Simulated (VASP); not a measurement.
# RbCl in VASP 6.6.1, relaxation

INCAR

```
ISIF = 3
NBANDS = 15
GGA = CA
LCHARG = .FALSE.
NSW = 40
AMIX = 0.4
EDIFF = 1E-7
ISMEAR = -1
SIGMA = 0.02
IBRION = 2
PREC = Low
ENCUT = 600
LREAL = .FALSE.
LASPH = .TRUE.
LWAVE = .FALSE.
EDIFFG = -5E-3
NELM = 51
IMIX = 1
```

KPOINTS

```
KPOINTS created by Atomic Simulation Environment
0
Gamma
6 6 6
0 0 0
```

POSCAR

```
Rb Cl
 1.0000000000000000
     0.0000000000000000    3.7091793316842185    3.7091793316842185
     3.7091793316842185    0.0000000000000000    3.7091793316842185
     3.7091793316842185    3.7091793316842185    0.0000000000000000
 Rb  Cl
   1   1
Cartesian
  0.0000000000000000  0.0000000000000000  0.0000000000000000
  1.8545896658421093  1.8545896658421093  1.8545896658421093
```

The recommended LDA PAW datasets give the neutral cell 16 valence electrons.

Command

```
mpirun -np 1 vasp_std
```

Q: Predict the outcome of this run.

A: It converged. Results: relaxed cell vector lengths 5.035, 5.035, 5.035 Å; relaxed cell volume 90.24 Å³.

OSZICAR

```
N       E                     dE             d eps       ncg     rms          rms(c)
DAV:   1     0.971556070184E+02    0.97156E+02   -0.68210E+03   480   0.985E+02
DAV:   2     0.166520459644E+01   -0.95490E+02   -0.87147E+02   707   0.169E+02
DAV:   3    -0.721778330422E+01   -0.88830E+01   -0.88380E+01   641   0.543E+01
DAV:   4    -0.747014298285E+01   -0.25236E+00   -0.25228E+00   762   0.891E+00
DAV:   5    -0.747204467338E+01   -0.19017E-02   -0.19017E-02   634   0.851E-01    0.315E+00
DAV:   6    -0.696181515124E+01    0.51023E+00   -0.74306E-01   599   0.375E+00    0.236E+00
DAV:   7    -0.690197452365E+01    0.59841E-01   -0.92590E-02   592   0.140E+00    0.164E+00
DAV:   8    -0.689201304643E+01    0.99615E-02   -0.98767E-03   787   0.474E-01    0.999E-01
DAV:   9    -0.689073145772E+01    0.12816E-02   -0.18249E-03   658   0.248E-01    0.590E-01
DAV:  10    -0.689172865289E+01   -0.99720E-03   -0.80145E-04   564   0.164E-01    0.347E-01
...
DAV:   4    -0.694656517033E+01    0.19142E-03   -0.61048E-04   749   0.109E-01    0.574E-02
DAV:   5    -0.694654298120E+01    0.22189E-04   -0.56822E-05   932   0.379E-02    0.370E-02
DAV:   6    -0.694654379396E+01   -0.81276E-06   -0.11610E-05   896   0.172E-02    0.246E-02
DAV:   7    -0.694654625108E+01   -0.24571E-05   -0.27506E-06   875   0.893E-03    0.167E-02
DAV:   8    -0.694654776837E+01   -0.15173E-05   -0.76624E-07   824   0.511E-03    0.113E-02
DAV:   9    -0.694654853040E+01   -0.76203E-06   -0.23051E-07   634   0.317E-03    0.771E-03
DAV:  10    -0.694654888952E+01   -0.35912E-06   -0.96533E-08   486   0.227E-03    0.518E-03
DAV:  11    -0.694654905873E+01   -0.16921E-06   -0.79400E-08   460   0.166E-03    0.355E-03
DAV:  12    -0.694654913766E+01   -0.78931E-07   -0.23000E-08   352   0.104E-03
   4 F= -.69465491E+01 E0= -.69465491E+01  d E =-.507159E-01
```

Standard output (part)

```
POSCAR found type information on POSCAR RbCl
 POSCAR found :  2 types and       2 ions
 LDA part: xc-table for (Slater(with rela. corr.)+CA(PZ))
 , standard interpolation
 POSCAR, INCAR and KPOINTS ok, starting setup
 WAVECAR not read
 entering main loop
 curvature:   0.00 expect dE= 0.000E+00 dE for cont linesearch  0.000E+00
 search vector abs. value=  0.447E-01
 bond charge predicted
 trial-energy change:   -0.035786  1 .order   -0.035156   -0.044730   -0.025582
 bond charge predicted
 curvature:  -1.08 expect dE=-0.308E-03 dE for cont linesearch -0.308E-03
 ZBRENT: extrapolating
 opt :   2.1196  next Energy=    -6.946570 (dE=-0.507E-01)
 bond charge predicted
 curvature:  -0.98 expect dE=-0.313E-05 dE for cont linesearch -0.313E-05
 search vector abs. value=  0.320E-05
 reached required accuracy - stopping structural energy minimisation
```

| ionic step | ΔE (meV/atom) | volume (Å³) | largest force (eV/Å) | pressure (GPa) | electronic steps |
| --- | --- | --- | --- | --- | --- |
| 1 | 0.0 | 102.06 | 0.000 | -1.23 | 29 |
| 2 | -17.9 | 96.36 | 0.000 | -0.75 | 17 |
| 3 | -25.2 | 91.08 | 0.000 | -0.11 | 17 |
| 4 | -25.4 | 90.24 | 0.000 | 0.01 | 12 |

 The volume moved far on the plane waves of the start cell, so a restart from CONTCAR is due.

On sound settings the LDA relaxation ends at 90.20 Å³.

Run time: the VASP run behind this (2 atoms in its input) took 73 s on one MPI rank of Intel Xeon Platinum 8488C. The host was shared with other jobs, which can slow a run.
